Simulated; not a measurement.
The calculation used DFT PBE, scalar-relativistic, plane waves, PAW. Several structures of Mg2TiO3 were relaxed, and the powder pattern of one of them was computed from 10° to 70° in 2θ (λ = 1.5406 Å; lines under 1 % are left out).

Cu Kα1 powder pattern (kinematic, no thermal factors).
2θ (°) (relative intensity): 19.16 (93), 28.91 (83), 30.94 (9), 32.45 (19), 36.65 (16), 42.86 (10), 44.32 (2), 45.45 (100), 48.70 (16), 49.18 (22), 50.50 (5), 59.24 (3), 59.91 (1), 60.41 (51), 64.48 (20), 67.95 (8), 68.95 (3)

**Question.** Which structure gives it?
A. Space group R-3m (No. 166), trigonal, a = 5.510 Å, c = 8.105 Å. Around Mg lie 3 O at 2.05 Å, 1 Ti at 2.64 Å, 1 Mg at 2.82 Å, 6 O at 3.09 Å, 3 Ti at 3.18 Å and 3 Mg at 3.18 Å; around Ti lie 6 O at 2.09 Å, 2 Mg at 2.64 Å and 6 Mg at 3.18 Å; around O lie 2 Mg at 2.05 Å and 2 Ti at 2.09 Å.
B. Space group P6/mmm (No. 191), hexagonal, a = 5.381 Å, c = 2.700 Å. Mg has 6 O at 2.06 Å, 2 Mg at 2.70 Å, 3 Mg at 3.11 Å and 3 Ti at 3.11 Å; Ti has 2 Ti at 2.70 Å, 12 O at 3.01 Å and 6 Mg at 3.11 Å; O has 4 Mg at 2.06 Å, 6 O at 2.69–2.70 Å and 4 Ti at 3.01 Å.
C. Space group P-4m2 (No. 115), tetragonal, a = 2.888 Å, c = 9.256 Å. Around Mg lie 4 O at 2.04 Å and 1 O at 2.20 Å; around Ti lie 4 O at 2.04 Å and 4 Ti at 2.89 Å; O on a site of symmetry 2mm has 4 Mg at 2.04 Å and 1 Mg at 2.20 Å; 1 more site not described.

**Answer.** C. Its strongest line, at 2θ = 45.45°, has d = λ/(2 sin θ) = 1.994 Å and is the (1 1 1) reflection of the conventional P-4m2 cell with a = 2.888 Å, c = 9.256 Å. The others have their strongest lines at 47.1° (A); 47.7° (B).

The cells needn't be stable.
